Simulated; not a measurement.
What a trial cell of Al₂GaN₃ relaxes into

These are results of an electronic-structure code, DFT PBE, scalar-relativistic, plane waves, PAW, not measurements. Cutoff 420 eV, Γ-centred k mesh, Gaussian smearing, no spin polarisation in the final step.

The start puts Al₂GaN₃ on the sites of a reported ZrCo3B2 cell (P6/mmm, No. 191), with Ga in place of Zr, Al in place of B, N in place of Co, at a guessed volume.

```
CELL_PARAMETERS angstrom
4.90546 0.00000 0.00000
-2.45273 4.24825 0.00000
0.00000 0.00000 3.06957
ATOMIC_POSITIONS crystal
Al 0.33333 0.66667 0.00000
Al 0.66667 0.33333 0.00000
Ga 0.00000 0.00000 0.00000
N 0.50000 0.00000 0.50000
N 0.50000 0.50000 0.50000
N 0.00000 0.50000 0.50000
```

Steps on the 12×12×12 mesh (6 atoms). 9 of 28 steps are shown, and the free energy counts from the last. Trial steps that were taken back and renewals of the plane-wave basis can be among the rows.

| step | ΔF (meV/atom) | V (Å³/atom) | P (GPa) |
| --- | --- | --- | --- |
| 1 | 321.3 | 10.66 | -1.35 |
| 3 | 24.4 | 10.58 | 1.88 |
| 6 | 10.9 | 10.83 | -0.15 |
| 11 | 4.6 | 10.88 | 0.00 |
| 16 | 4.4 | 10.89 | 0.00 |
| 21 | 4.0 | 10.92 | 0.04 |
| 23 | 1.2 | 11.00 | -0.28 |
| 26 | 0.1 | 10.98 | 0.05 |
| 28 | 0.0 | 10.99 | 0.01 |

A final relaxation ran on a 12×12×12 mesh. The relaxed crystal, P6/mmm (No. 191):

Space group P6/mmm (No. 191). a = 5.469 Å, b = 5.469 Å, c = 2.545 Å, α = 90.00°, β = 90.00°, γ = 120.00°
| atom | site | symmetry | x | y | z |
| --- | --- | --- | --- | --- | --- |
| Al | 2c | -6m2 | 0.3333 | 0.6667 | 0.0000 |
| Ga | 1a | 6/mmm | 0.0000 | 0.0000 | 0.0000 |
| N | 3g | mmm | 0.5000 | 0.0000 | 0.5000 |

* Volume per atom: 10.99 Å³
* Density: 4.17 g/cm³
* Energy over the elements: 0.12 eV/atom
* Gap on the 12×12×12 mesh: 0 eV (a metal)

Formation energies are uncorrected and refer to the elements' standard structures at the same level (N₂ as a molecule).

The final run used a 12×12×12 mesh on its 6-atom cell and 0.10 eV smearing. For metals, differences of a few meV/atom aren't resolved.

Symmetry constrained the relaxation, so the result can be a saddle point.

Cost: 2 runs of about 10 core-minutes in all, on Arm Neoverse N1 (shared hosts).